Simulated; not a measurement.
Theory: DFT PBE, scalar-relativistic, plane waves, PAW. All cells share a 420 eV cutoff and Γ-centred k meshes spaced about 0.3 Å⁻¹ or finer (0.25 for metals, 2π included). No spin polarisation.

Relaxed structures of Zr₃PdSe₄, with energies over the first row. Coordination counts Se atoms around Pd and Zr (those within 1.25 times the shortest such distance or 1.15 times the sum of covalent radii, 1.27 where that leaves under three; a plus sign parts nearer from farther groups).

```csv
#,form,sites,V (Å³/atom),coordination,ΔE (meV/atom)
1,P-6m2,"Zr 3j; Pd 1a; Se 3k, 1f",20.3,"Zr 6, Pd 6",0
2,R-3m,"Zr 6c, 3b; Pd 3a; Se 6c, 6c",18.8,"Zr 8, Pd 8",23
3,P6_3/mmc,"Zr 6g; Pd 2a; Se 2d, 6h",20.2,"Zr 6, Pd 6",33
4,P4/mmm,"Zr 2h, 1d; Pd 1c; Se 2g, 2g",19.0,"Zr 8, Pd 8",117
5,Cmmm,"Zr 4f, 2b; Pd 2a; Se 4i, 4h",20.6,"Zr 6, Pd 6",143
```

A further structure, relaxed alike:

```cif
data_structure
_symmetry_space_group_name_H-M 'I-43m'
_symmetry_Int_Tables_number 217
_cell_length_a 6.7097
_cell_length_b 6.7097
_cell_length_c 6.7097
_cell_angle_alpha 90.000
_cell_angle_beta 90.000
_cell_angle_gamma 90.000
_cell_volume 302.07
loop_
_atom_site_label
_atom_site_type_symbol
_atom_site_symmetry_multiplicity
_atom_site_Wyckoff_symbol
_atom_site_fract_x
_atom_site_fract_y
_atom_site_fract_z
_atom_site_occupancy
Zr1 Zr 6 b 0.50000 0.00000 0.00000 1
Pd1 Pd 2 a 0.00000 0.00000 0.00000 1
Se1 Se 8 c 0.77751 0.22249 0.22249 1
```

Question: Place it among the others.

Answer: It falls between rows 3 and 4, 104 meV/atom above row 1, with space group I-43m (No. 217) and 18.9 Å³/atom. Counting Se atoms around Pd and Zr, this cell has Zr 8, Pd 4+4 and row 1 has Zr 6, Pd 6. Zr is surrounded by 4 Se at 2.81 Å, 4 Se at 3.03 Å, 2 Pd at 3.35 Å and 4 Zr at 3.35 Å; Pd has 4 Se at 2.59 Å, 4 Se at 3.23 Å and 6 Zr at 3.35 Å; Se is surrounded by 1 Pd at 2.59 Å, 3 Zr at 2.81 Å, 3 Zr at 3.03 Å, 1 Pd at 3.23 Å and 6 Se at 3.40 Å.

For metals, differences of a few meV/atom aren't resolved. Trial moments fell under 0.15 μB along the way in P-6m2, I-43m, P4/mmm and Cmmm; another start might hold them. Row 1 has imaginary phonons (to 78i cm⁻¹ on its k mesh, which matters in a metal), so it may be a saddle point. Other cells relaxed within their symmetry can be saddle points.

Wall time of the runs, where recorded: PBE single point (8 runs, 8 atoms), 25 to 66 s each on one thread; PBE cell relaxation (6 runs, 8 to 16 atoms), 2.7 to 10 min each on one thread; PBE phonon run, 11 min on 3 threads. They ran on Arm Neoverse V2. Launch command of the longest: `dft run input.yaml --threads 3 --pin off --max-ram 7680MiB --backend cpu --events-out ev --progress --plain --runs-dir out`. Each time covers all that its run computed. The hosts were shared with other jobs. The program was a development build.
